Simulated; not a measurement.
# From the elastic tensor of MgZnO₂ to moduli and sound speeds

These are results of DFT PBE, scalar-relativistic, plane waves, PAW, not measurements. Cutoff 420 eV, 12×12×12 k-points (Γ-centred), fixed occupations. No spin polarisation.

Space group R3m (No. 160), trigonal, a = 3.269 Å, c = 15.895 Å. Around Mg lie 4 O at 1.99 Å; Zn has 4 O at 2.00–2.01 Å; around O on its first site lie 3 Mg at 1.99 Å and 1 Zn at 2.00 Å; O on its second site has 1 Mg at 1.99 Å and 3 Zn at 2.01 Å.

The cell was found from a structure generator's guess, not taken from experiment.

Relaxed-ion constants (GPa, on the Cartesian axes of the calculation):
```
202.0  91.6  72.5 -23.7   0.0   0.0
 91.6 202.0  72.5  23.7   0.0   0.0
 72.5  72.5 212.6   0.0   0.0   0.0
-23.7  23.7   0.0  37.1   0.0   0.0
  0.0   0.0   0.0   0.0  37.1 -23.7
  0.0   0.0   0.0   0.0 -23.7  55.2
```

Density 4.121 g/cm³; 4 atoms in 49.03 Å³.

With S = C⁻¹: B_V = (C11+C22+C33+2(C12+C13+C23))/9, G_V = (C11+C22+C33−C12−C13−C23+3(C44+C55+C66))/15, 1/B_R = S11+S22+S33+2(S12+S13+S23), 15/G_R = 4(S11+S22+S33−S12−S13−S23)+3(S44+S55+S66); Hill is their mean. Then v_l = √((B+4G/3)/ρ), v_t = √(G/ρ), v_m = [(2/v_t³+1/v_l³)/3]^(−1/3) and Θ = (ħ/k_B)·v_m·(6π²n/V)^(1/3) for n atoms in the volume V; E = 9BG/(3B+G), ν = (3B−2G)/(2(3B+G)) and A^U = 5G_V/G_R + B_V/B_R − 6.

| Item | Value |
| --- | --- |
| Bulk modulus, Voigt / Reuss / Hill | 121.1 / 121.0 / 121.1 GPa |
| Shear modulus, Voigt / Reuss / Hill | 51.2 / 36.3 / 43.8 GPa |
| Young's modulus | 117 GPa |
| Poisson ratio | 0.339 |
| Pugh ratio B/G | 2.77 (over 1.75, the rule of thumb for ductile) |
| Universal anisotropy index | 2.06 |
| Longitudinal and transverse sound speeds | 6598 and 3259 m/s |
| Debye temperature from the mean sound speed | 472 K |

Timing: the PBE elastic-constant run behind this (4 atoms in its input) took 37 min on one thread of Intel Xeon at 2.7 GHz, with a peak memory of 1.1 GiB. The command was `dft run input.yaml --threads 1 --pin off --max-ram 2560MiB --backend cpu --events-out ev --progress --plain --runs-dir out`. The host was shared with other jobs. The program was a development build.
